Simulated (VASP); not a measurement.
The system is AlAs.

```
Al As
1.0
     4.01340    0.00000    0.00000
     0.00000    5.67580    0.00000
     0.00000    0.00000    4.15188
Al As
2 2
Direct
  0.00000 0.00000 0.00000
  0.50000 0.50000 0.50000
  0.00000 0.25000 0.50000
  0.50000 0.75000 0.00000
```

The cell was built by a generator and isn't the measured one.

Program: VASP 6.6.1. Alike in all runs: task band structure; potentials or basis VASP PAW PBE potentials, release 64 (Al, As); cell as given; cutoff (eV) 520; smearing gaussian 0.02 eV. Hardware: 4 MPI ranks on Intel(R) Xeon(R) 6975P-C (Granite Rapids) (shared host).

Question: Order these runs on this cell by their wall time, lowest first.
A. level PBE0; spin off; k mesh 5 × 3 × 5; grid for exact exchange (PRECFOCK) Normal; exchange at q = 0 truncated; further INCAR settings ALGO = Normal; EDIFF = 1e-06
B. level PBE; spin non-collinear, zero start, SOC; k mesh 8 × 6 × 8; further INCAR settings ALGO = Fast; EDIFF = 1e-06
C. level PBE; spin off; k mesh 8 × 6 × 8; further INCAR settings ALGO = Fast; EDIFF = 1e-06

Answer: C (23 s), B (140 s), A (430 s).
